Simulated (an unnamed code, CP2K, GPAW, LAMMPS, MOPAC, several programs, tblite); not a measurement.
# GaAs from cheap methods to r2SCAN

GaAs is computed with 12 methods, from the cheapest up to r2SCAN.

Method: no spin polarisation, static lattice; gaps from single points on the cell relaxed beforehand with r²SCAN, in LAMMPS, MOPAC, tblite, CP2K, GPAW, the unnamed code (versions at each run).

1 further run of the same task is left out (set aside as unsound or not needed).

## (1) The starting structure

Symmetry: P6_3mc, No. 186, hexagonal system. Conventional cell: a = 3.994 Å, b = 3.994 Å, c = 6.585 Å, α = 90.00°, β = 90.00°, γ = 120.00°. Around Ga (site symmetry 3m) lie 4 As at 2.45 to 2.46 Å. As (site symmetry 3m) has 4 Ga at 2.45 to 2.46 Å as nearest neighbours.

As a file:

```cif
data_structure
_symmetry_space_group_name_H-M 'P6_3mc'
_symmetry_Int_Tables_number 186
_cell_length_a 3.9944
_cell_length_b 3.9944
_cell_length_c 6.5846
_cell_angle_alpha 90.000
_cell_angle_beta 90.000
_cell_angle_gamma 120.000
_cell_volume 90.98
loop_
_atom_site_label
_atom_site_type_symbol
_atom_site_symmetry_multiplicity
_atom_site_Wyckoff_symbol
_atom_site_fract_x
_atom_site_fract_y
_atom_site_fract_z
_atom_site_occupancy
Ga1 Ga 2 b 0.33333 0.66667 0.00059 1
As1 As 2 b 0.33333 0.66667 0.37441 1
```

The structure type (wurtzite) is imposed and need not be the compound's stable one.

**Question.** The methods are GaAs.bop.table, PM6, PM7, GFN1-xTB (tblite), GFN2-xTB (tblite), PBE/DZVP, PBE/single-zeta, PBE/SZV, coarse PBE, GLLB-SC, PBE, r2SCAN. What gap does r2SCAN give on this cell, and which other methods (full PBE left aside) come nearest to r2SCAN and farthest in gap, volume and bulk modulus?

| quantity | value |
| --- | --- |
| r2SCAN | gap 0.97 eV, 22.75 Å³/atom, B₀ 72 GPa |
| gap: nearest and farthest of the other methods | GLLB-SC (+0.01 eV), PM7 (+4.44 eV) |
| volume: nearest and farthest of the other methods | GaAs.bop.table (-0.1 %), PBE/SZV (+8.9 %) |
| bulk modulus: nearest and farthest of the other methods | GaAs.bop.table (+4 %), PM7 (+60 %) |

In words: For the gap, of the 8 methods compared (full PBE left aside), GLLB-SC comes nearest to r2SCAN and PM7 is farthest. For the volume, of the 4 methods compared (full PBE left aside), GaAs.bop.table comes nearest to r2SCAN and PBE/SZV is farthest. For the bulk modulus, of the 4 methods compared (full PBE left aside), GaAs.bop.table comes nearest to r2SCAN and PM7 is farthest. A minimal basis or a coarse cutoff and mesh shifts results by its own error, so closeness to r2SCAN can be chance. Cluster runs see only the k-points that fold onto the zone centre, so their gaps can miss the band edges. GLLB-SC is compared with its derivative discontinuity added. PM6 ended in an unphysical state and is left out of the comparison. No volume is given for GFN1-xTB (tblite), GFN2-xTB (tblite), PBE/single-zeta, coarse PBE, which can hide a larger miss. CPU times on this cell: r2SCAN (84 s). r2SCAN is a yardstick, not the truth: it usually gives gaps below the measured ones.

Hardware for the timed runs behind this: 1 to 2 threads of Arm Neoverse N1. The hosts were shared, and the unnamed code was a development build.
